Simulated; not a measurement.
## Formation energy of ThGa₂ in the AlB2-type structure

Method: r²SCAN, scalar-relativistic; no spin polarisation; PAW, 500 eV, Γ-centred 10×10×8 mesh, 0.05 eV Gaussian smearing. The datasets are the program's generated set soft_2.

The start was a prototype's sites filled with these elements; the Crystallography Open Database holds the compound in this structure.

It takes space group P6/mmm (No. 191, hexagonal). Conventional cell: a = 4.235 Å, b = 4.235 Å, c = 4.286 Å, α = 90.00°, β = 90.00°, γ = 120.00°. Th (site symmetry 6/mmm) has 12 Ga at 3.25 Å as nearest neighbours. Around Ga (site symmetry -6m2) lie 3 Ga at 2.45 Å. (Neighbours are counted to 15 % beyond the shortest distance.)

The elements were computed in their standard states with the same datasets, cutoff and functional (metals past bismuth relaxed, though not below 94.5 % of their measured volumes, the rest of the way estimated from pressure and bulk modulus). Total energies depend on the potentials used, so only differences within one code and one set of settings carry meaning.

Energy of the relaxed cell (3 atoms, smearing extrapolated to zero): -20827.292 eV. Elements, in eV/atom: Th -13244.567, Ga -3790.267.

Problem. What is the formation energy?

Solution. [-20827.292 − (1 × -13244.567 + 2 × -3790.267)] / 3 = -0.73 eV/atom, or -70 kJ per mole of atoms.

The value is for 0 K, without zero-point energy. A negative value shows stability against the elements alone, not against other compounds or structures.

No spin–orbit coupling, a notable omission for heavy elements.

Wall time of the runs with 3 atoms in the input, where recorded: r2SCAN fixed-volume relaxation (5 runs), 5.4 to 7 s each; r2SCAN single point, 10 s. They ran on 4 threads of AMD EPYC 9R45 (Zen 5). Launch command: `dft run input.yaml --threads 4 --pin off --max-ram 8192MiB --backend cpu --events-out ev --progress --plain --runs-dir out`. This isn't a like-for-like benchmark. The hosts were shared, and the program was a development build.
